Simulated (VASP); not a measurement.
The system is DyTe.

```
CELL_PARAMETERS angstrom
3.69341 0.00000 0.00000
0.00000 3.69341 0.00000
0.00000 0.00000 3.69341
ATOMIC_POSITIONS crystal
Dy 0.00000 0.00000 0.00000
Te 0.50000 0.50000 0.50000
```

The cell comes from a database or a generator and needn't be the stable form of this composition.

Base run:

```yaml
Program: VASP 6.6.1
Functional: PBE
Potentials_or_basis: VASP PAW PBE potentials, release 64 (Dy, Te)
Cutoff: 520 eV
k_mesh: 5 × 5 × 5
Occupations: gaussian, width 0.05 eV
Spin: collinear spin, random start
Starting_moments: "[1.36, 0.0] μB"
Hubbard_terms: Dy f U = 4 eV
```

Its results: band gap on the k mesh none (metal or under the smearing width); pressure 9.9 GPa.

Question: The run is repeated on the same cell with these changes: spin from collinear spin, random start to no spin polarisation; further incar settings from ALGO = Normal; EDIFF = 1e-06; NBANDS = 24 to ALGO = Normal; EDIFF = 1e-06; NBANDS = 20. What comes out?

Answer: Band gap on the k mesh none (metal or under the smearing width); pressure 8.6 GPa.

Caveats: the magnetic or orbital state may not be the lowest (some runs); spin-orbit coupling is left out, which moves the levels of the heavy elements (some runs); U without spin polarisation on a metal has little footing (some runs).

Cost: of two timed runs behind this (PBE+U single point; inputs of 2 atoms), the shorter needed 17 s of wall time and the longer 30 s, on one MPI rank of Intel Xeon 6975P-C (Granite Rapids). Launch command: `mpirun -np 1 vasp_std > vasp.out`. The hosts were shared, so the times are rough.
